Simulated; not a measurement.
AlBSb₂ as one 8-atom ordering (I-42d) on the zincblende lattice at its r2SCAN geometry, run in a plane-wave code at 3 levels of theory. The calculation is non-magnetic, and the structure need not be a phase that has been made.

The PBE+SOC input:
```yaml
crystal:
  lattice:
    - [-2.8913598339, 2.8913598339, 5.5787629643]
    - [2.8913598339, -2.8913598339, 5.5787629643]
    - [2.8913598339, 2.8913598339, -5.5787629643]
  atoms:
    - { symbol: B, position: [0.0, 0.0, 0.0] }
    - { symbol: Sb, position: [0.375, 0.324415464, 0.449415464] }
    - { symbol: B, position: [0.75, 0.25, 0.5] }
    - { symbol: Sb, position: [0.074415464, 0.625, -0.050584536] }
    - { symbol: Al, position: [0.5, 0.5, 0.0] }
    - { symbol: Sb, position: [0.875, 0.925584536, 0.550584536] }
    - { symbol: Al, position: [0.25, 0.75, 0.5] }
    - { symbol: Sb, position: [0.675584536, 0.125, 0.050584536] }
kpoints:
  mp_grid: { grid: [6, 6, 6] }
  band_path:
    path:
      - [0.0, 0.0, 0.0]
      - [0.0, 0.0, 0.5]
      - [0.25, 0.25, 0.25]
      - [0.0, 0.5, 0.0]
      - [0.5, 0.5, -0.5]
      - [0.3171534729, 0.6828465271, -0.3171534729]
      - [-0.3171534729, 0.3171534729, 0.3171534729]
      - [-0.1343069459, 0.1343069459, 0.5]
      - [0.5, 0.5, -0.1343069459]
      - [0.143229, 0.143229, -0.143229]
      - [0.05, 0.05, -0.05]
    npoints: 1
hamiltonian:
  xc: pbe
scf:
  occupations: { method: fermi_dirac, width: 0.02 }
  n_extra_bands: 12
magnetization:
  noncollinear: true
  spin_orbit: true
output:
  forces: true
  stress: true
  eigenvalues: true
```

Main results, then, where recorded, the levels near the gap in eV from the Fermi energy (columns number the bands from 0), one row a point of the path (Γ, X, P, N, M, S, S₀, R, G, Γ–M (0.29), Γ–M (0.10)):
```
Crystal: 8 atoms, lattice volume = 186.553 Å³
Symmetry: 8 space group operations + 8 with time reversal
Magnetic group: BNS 122.334 (UNI 994)
```
```
Basis set: ecut = 420 eV, 3651 PW (Γ)
Bands: 84, of which v1, the nominal top of the filled ones, is band 72 counted from 1 (71 counted from 0)
k-points: 30 of 216 (time reversal used)
Free energy (F): -27332.822445 eV
Fermi energy:    8.511570 eV
--- Forces (eV/Å), atoms counted from 1 ---
  atom   1  B       0.00000      0.00000      0.00000
  atom   2  Sb    -0.09589      0.00000      0.00000
  atom   3  B       0.00000      0.00000      0.00000
  atom   4  Sb      0.00000    -0.09589      0.00000
  atom   5  Al      0.00000      0.00000      0.00000
  atom   6  Sb      0.09589      0.00000      0.00000
  atom   7  Al      0.00000      0.00000      0.00000
  atom   8  Sb      0.00000      0.09589      0.00000
--- Stress (GPa, compression-positive) ---
        1.150762       0.000000       0.000000
        0.000000       1.150762       0.000000
        0.000000       0.000000       0.998220
  P = ⅓ Tr σ = 1.0999 GPa (10.999 kbar)
```

With PBE+SOC the valence top lies at Γ and the conduction bottom at Γ–M (0.29 of the way from Γ), 0.48 eV higher; the smallest vertical gap, at Γ–M (0.10 of the way from Γ), is 0.58 eV.

r2SCAN. Against the first input these blocks differ (the band path and keys that only write files left aside):
```yaml
hamiltonian:
  xc: r2scan
scf:
  occupations: { method: fixed }
  n_extra_bands: 6
```
(magnetization left out)

```
Basis set: ecut = 500 eV, 4797 PW (Γ)
Bands: 42, of which v1, the nominal top of the filled ones, is band 36 counted from 1 (35 counted from 0)
k-points: 30 of 216 (time reversal used)
Free energy (F): -27389.364173 eV
Fermi energy:    8.017134 eV
--- Forces (eV/Å), atoms counted from 1 ---
  atom   1  B       0.00000      0.00000      0.00000
  atom   2  Sb    -0.00018      0.00000      0.00000
  atom   3  B       0.00000      0.00000      0.00000
  atom   4  Sb      0.00000    -0.00018      0.00000
  atom   5  Al      0.00000      0.00000      0.00000
  atom   6  Sb      0.00018      0.00000      0.00000
  atom   7  Al      0.00000      0.00000      0.00000
  atom   8  Sb      0.00000      0.00018      0.00000
--- Stress (GPa, compression-positive) ---
       -0.002276       0.000000       0.000000
        0.000000      -0.002276       0.000000
        0.000000       0.000000      -0.000712
  P = ⅓ Tr σ = -0.0018 GPa (-0.018 kbar)
```
```tsv
band_32	band_33	band_34	band_35	band_36	band_37	band_38
-2.758	-0.010	0.000	0.000	0.961	0.991	2.081
-1.337	-1.337	-1.074	-1.074	1.359	1.359	2.694
-1.400	-1.400	-1.336	-1.336	1.981	1.981	2.383
-2.313	-2.182	-1.466	-1.190	2.370	2.770	3.092
-2.192	-2.192	-1.623	-1.623	1.232	1.232	1.492
-2.368	-2.299	-1.296	-0.962	1.275	2.326	3.017
-2.368	-2.299	-1.296	-0.962	1.275	2.326	3.017
-1.460	-1.460	-1.303	-1.303	1.736	1.736	3.400
-1.460	-1.460	-1.303	-1.303	1.736	1.736	3.400
-2.669	-0.682	-0.354	-0.354	0.850	1.352	2.485
-2.747	-0.114	-0.050	-0.050	0.902	1.080	2.177
```

The r2SCAN gap is indirect, 0.85 eV (Γ to Γ–M (0.29 of the way from Γ)), below the direct gap of 0.95 eV at Γ–M (0.10 of the way from Γ). The mean stress is close to zero (0.00 GPa).

Task: Another run on the same cell gave
```
Basis set: ecut = 420 eV, 3651 PW (Γ)
Bands: 42, of which v1, the nominal top of the filled ones, is band 36 counted from 1 (35 counted from 0)
k-points: 13 of 64 (time reversal used)
hybrid outer 1: dexx = +1.959e-2 eV, tail = 1.01e-4 eV
hybrid outer 2: dexx = +1.591e-6 eV, tail = 1.67e-8 eV, Δε = 1.37e-3 eV, ΔF = 1.46e-3 eV/Å
Free energy (F): -27341.673521 eV
Fermi energy:    7.778322 eV
--- Forces (eV/Å), atoms counted from 1 ---
  atom   1  B       0.00000      0.00000      0.00000
  atom   2  Sb    -0.08535      0.00000      0.00000
  atom   3  B       0.00000      0.00000      0.00000
  atom   4  Sb      0.00000    -0.08535      0.00000
  atom   5  Al      0.00000      0.00000      0.00000
  atom   6  Sb      0.08535      0.00000      0.00000
  atom   7  Al      0.00000      0.00000      0.00000
  atom   8  Sb      0.00000      0.08535      0.00000
--- Stress (GPa, compression-positive) ---
       -0.808361       0.000000       0.000000
        0.000000      -0.808361       0.000000
        0.000000       0.000000      -0.876258
  P = ⅓ Tr σ = -0.8310 GPa (-8.310 kbar)
```
```tsv
band_32	band_33	band_34	band_35	band_36	band_37	band_38
-2.851	-0.014	0.000	0.000	1.248	1.299	2.509
-1.369	-1.369	-1.086	-1.086	1.718	1.718	3.072
-1.431	-1.431	-1.362	-1.362	2.399	2.399	2.715
-2.383	-2.249	-1.503	-1.202	2.778	3.207	3.452
-2.257	-2.257	-1.653	-1.653	1.555	1.555	1.794
-2.448	-2.377	-1.320	-0.968	1.610	2.684	3.479
-2.448	-2.377	-1.320	-0.968	1.610	2.684	3.479
-1.494	-1.494	-1.328	-1.328	2.096	2.096	3.856
-1.494	-1.494	-1.328	-1.328	2.096	2.096	3.856
-2.756	-0.683	-0.349	-0.349	1.144	1.666	2.951
-2.840	-0.114	-0.048	-0.048	1.196	1.384	2.603
```
Which level of theory and mesh gave it?

Result: It is HSE06, judged by the exchange loop and the size of the gap (a near hybrid could fit too), on 4×4×4; the blocks that differ from the first input, but for the band path:
```yaml
kpoints:
  mp_grid: { grid: [4, 4, 4] }
hamiltonian:
  xc: hse06
scf:
  occupations: { method: fixed }
  n_extra_bands: 6
```
(magnetization left out)
With HSE06 the valence top lies at Γ and the conduction bottom at Γ–M (0.29 of the way from Γ), 1.14 eV higher; the smallest vertical gap, at Γ–M (0.10 of the way from Γ), is 1.24 eV. The mean pressure at these positions is -0.8 GPa, compression counted positive. The stress of a hybrid is loosely converged here.

The hybrids run on coarser meshes, which limits their stresses and small splittings of levels.

Totals of different functionals, or with and without spin-orbit coupling, can't be compared.

Only the levels marked +SOC include spin-orbit coupling.

Run times: 6 timed runs behind this (inputs of 8 atoms) needed 16 s to 3.8 min of wall time each (median 50 s), on 4 threads of Arm Neoverse V1. Of these: PBE band structure, 16 s; r2SCAN single point, 18 s; PBE relaxation, 35 s; r2SCAN relaxation, 65 s; HSE06 single point, 3.8 min. Launch command: `dft run input.yaml --threads 4 --pin off --max-ram 6451MiB --backend cpu --events-out ev --progress --plain --runs-dir out`. This isn't a like-for-like benchmark. The hosts were shared, so the times are rough. The program was a development build.
